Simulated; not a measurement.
# Notes on YbSi2Ni2

```
Yb Ni Si
1.0
     0.00000    4.00323    0.00000
     4.00323    0.00000    0.00000
     2.00161    2.00161   -4.67711
Yb Ni Si
1 2 2
Direct
  0.00000 0.00000 0.00000
  0.75000 0.25000 0.50000
  0.25000 0.75000 0.50000
  0.37500 0.37500 0.25000
  0.62500 0.62500 0.75000
```

Method: PBE, no spin polarisation; PAW, plane waves to 420 eV, 6×6×6 Γ-centred mesh, fermi-dirac occupations (width 0.0473 eV), atoms fixed.

Task: What does the stress say?

Result: The pressure is 0.0 GPa (compression positive), so with the atoms held at these fractions the cell is close to zero pressure. The principal stresses -2.1, -2.1, 4.0 GPa differ, so its shape would change too.

Task: Is it stable against the elements?

Result: -0.72 eV an atom against the elements' usual phases (free molecules for gases, crystals otherwise, with no correction for O₂ or N₂), so it is bound against them; other compounds may still compete. Relaxing would lower it.

Task: Which atom feels the largest force, and which way?

Result: The largest is on Si4 (and as large on other atoms): 0.69 eV/Å, components (0.00, 0.00, -0.69). It makes 60° with the line to a nearest neighbour, Ni2 at 2.32 Å.

Task: Metal or insulator?

Result: It is a metal, with about 7.8 states/eV a cell as the mean within 0.25 eV of the Fermi level, mostly Yb f (58 %) and Ni d (19 %).

Origin: a known structure type with other elements, at an estimated volume, so it need not be a known compound. Caveats: no spin polarisation, so a magnetic state may lie lower; f levels without a U or exact exchange are poorly placed.

The run behind this (5 atoms in its input) took 45 s of wall time on one thread (processor not recorded). The program was a development build.
